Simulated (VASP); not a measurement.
The system is GeSe.

```xyz
2
Lattice="0.0000 2.7814 2.7814 2.7814 0.0000 2.7814 2.7814 2.7814 0.0000" Properties=species:S:1:pos:R:3 pbc="T T T"
Ge    2.7814    5.5628    2.7814
Se    2.7814    2.7814    2.7814
```

The cell was built by a generator and needn't be a form met in nature.

Base run:

* Program: VASP 6.6.1
* Functional: PBEsol
* Potentials or basis: VASP PAW PBE potentials, release 64 (Ge_d, Se)
* Cutoff: 520 eV
* k mesh: 10 × 10 × 10
* Occupations: gaussian, width 0.03 eV
* Spin: no spin polarisation

Its results: band gap on the k mesh 0.30 eV, direct.

Q: The run is repeated on the same cell with these changes: functional from PBEsol to TB-mBJ; further incar settings from ALGO = Fast; EDIFF = 1e-06; NBANDS = 17 to ALGO = Normal; EDIFF = 1e-06; NBANDS = 17. What comes out?

A: Band gap on the k mesh 0.04 eV, direct.

Caveats: the mesh misses the band edges, which the band path finds closer together (some runs).

Wall times with 2 atoms in the input: PBEsol band structure, 37 s; TB-mBJ band structure, 76 s. They ran on one MPI rank of Intel Xeon 6975P-C (Granite Rapids). Launch command: `mpirun -np 1 vasp_std > vasp.out`. This isn't a like-for-like benchmark. The hosts were shared with other jobs.
